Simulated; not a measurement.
System: Fe2O, 3 atoms in the cell.

```xyz
3
Lattice="2.6278 -0.0266 -0.0219 -1.3369 2.3182 -0.0389 -0.0358 -0.0940 4.2917" Properties=species:S:1:pos:R:3 pbc="T T T"
O     0.3661    1.3618    3.7514
Fe    0.2829    2.7817    4.8668
Fe    1.4959    2.0824    7.0411
```

Level of theory: PBE+U, plane waves, PAW datasets (generated soft set 1).

Cutoff 420 eV; k-mesh 3×3×3 Γ-centred; Fermi–Dirac smearing of 0.15 eV; starting moments Fe2 2.9, Fe3 -2.9 μB; U(eff) = 4 eV on Fe d (Dudarev, default projectors).

As given, the pressure is 108.86 GPa.

| atom | Fx (eV/Å) | Fy (eV/Å) | Fz (eV/Å) | moment (μB) |
| --- | --- | --- | --- | --- |
| O1 | -2.128 | -0.531 | 2.574 | -0.02 |
| Fe2 | 0.492 | 0.967 | 5.605 | 2.67 |
| Fe3 | 1.635 | -0.436 | -8.179 | -2.59 |
Site moments are counted near each atom and needn't add up to the net moment.

(1) The cell is scaled to 98 % of its volume at fixed fractional coordinates. What happens?

## Answers

(1) The pressure rises by 9.45 GPa to 118.31 GPa, a clamped-ion bulk modulus of about 468 GPa at this volume, and the free energy changes by +122.8 meV/atom.

| atom | Fx (eV/Å) | Fy (eV/Å) | Fz (eV/Å) | moment (μB) |
| --- | --- | --- | --- | --- |
| O1 | -2.255 | -0.579 | 2.706 | -0.02 |
| Fe2 | 0.527 | 1.053 | 5.913 | 2.63 |
| Fe3 | 1.729 | -0.475 | -8.619 | -2.55 |
Site moments are counted near each atom and needn't add up to the net moment.

The stress includes the program's correction for the finite plane-wave basis.

The k-mesh is coarse, so these values belong to this mesh and can lie far from the converged ones. The cell is a model and need not be the structure known for this compound. With open shells the self-consistent state may not be the lowest one.
